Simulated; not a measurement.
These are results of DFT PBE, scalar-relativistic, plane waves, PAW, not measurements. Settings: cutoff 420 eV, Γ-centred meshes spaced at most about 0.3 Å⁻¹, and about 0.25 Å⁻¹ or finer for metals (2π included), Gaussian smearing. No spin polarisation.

Temperature and zero-point effects are left out.

Two relaxed structures of TiSb₂N₃:

A.

```cif
data_structure
_symmetry_space_group_name_H-M 'Cmmm'
_symmetry_Int_Tables_number 65
_cell_length_a 4.1732
_cell_length_b 15.3442
_cell_length_c 2.9878
_cell_angle_alpha 90.000
_cell_angle_beta 90.000
_cell_angle_gamma 90.000
_cell_volume 191.32
loop_
_atom_site_label
_atom_site_type_symbol
_atom_site_symmetry_multiplicity
_atom_site_Wyckoff_symbol
_atom_site_fract_x
_atom_site_fract_y
_atom_site_fract_z
_atom_site_occupancy
Ti1 Ti 2 d 0.00000 0.00000 0.50000 1
Sb1 Sb 4 i 0.00000 0.36094 0.00000 1
N1 N 4 i 0.00000 0.09526 0.00000 1
N2 N 2 b 0.50000 0.00000 0.00000 1
```

B.

```cif
data_structure
_symmetry_space_group_name_H-M 'P4mm'
_symmetry_Int_Tables_number 99
_cell_length_a 3.0936
_cell_length_b 3.0936
_cell_length_c 9.7089
_cell_angle_alpha 90.000
_cell_angle_beta 90.000
_cell_angle_gamma 90.000
_cell_volume 92.92
loop_
_atom_site_label
_atom_site_type_symbol
_atom_site_symmetry_multiplicity
_atom_site_Wyckoff_symbol
_atom_site_fract_x
_atom_site_fract_y
_atom_site_fract_z
_atom_site_occupancy
Ti1 Ti 1 b 0.50000 0.50000 0.29092 1
Sb1 Sb 1 a 0.00000 0.00000 0.87820 1
Sb2 Sb 1 b 0.50000 0.50000 0.58687 1
N1 N 1 a 0.00000 0.00000 0.64718 1
N2 N 1 a 0.00000 0.00000 0.28398 1
N3 N 1 b 0.50000 0.50000 0.81285 1
```

Task: Which would you expect to be lower, and how large is the difference?

Result: A is lower, by 44 meV/atom. A has space group Cmmm (No. 65), 15.9 Å³/atom and no gap on its mesh; B has space group P4mm (No. 99), 15.5 Å³/atom and no gap. Counting N atoms around Sb and Ti (those within 1.25 times the shortest such distance or 1.15 times the sum of covalent radii; a plus sign parts nearer from farther groups), A has Ti 4+4, Sb 3 and B has Ti 4, Sb 5. A holds Sb–Sb chains (shortest 2.99 Å); in B the shortest Sb–Sb distance is 3.09 Å, near bonding range too. Even the lower one lies +0.22 eV/atom against the reference forms of the elements (uncorrected), so neither is stable at this level. In A, Ti is surrounded by 4 N at 2.09 Å and 4 N at 2.57 Å; Sb is surrounded by 3 N at 2.13–2.19 Å and 2 Sb at 2.99 Å; around N on a site of symmetry m2m lie 2 Ti at 2.09 Å and 2 Sb at 2.19 Å; 1 more site not described. In B, around Ti lie 4 N at 2.19 Å and 1 Sb at 2.87 Å; around Sb on its first site lie 5 N at 2.24–2.28 Å; N on its first site is surrounded by 5 Sb at 2.24–2.26 Å; 3 more sites not described. Both come from invented guesses. The lowest form computed isn't among them: it has space group R-3m (No. 166), 14.4 Å³/atom and lies 7 meV/atom below the best shown.

Weakly bound directions are ill-defined at this level, which has no dispersion term (Cmmm, P4mm), and this can change margins and order among such cells. Spin–orbit coupling, which can matter for Sb, is left out. A magnetic state wasn't ruled out in cells without spin, among them Cmmm, P4mm. Cells relaxed within their symmetry can be saddle points. Some candidate types were left out of the draw beforehand, so a known form may be missing.
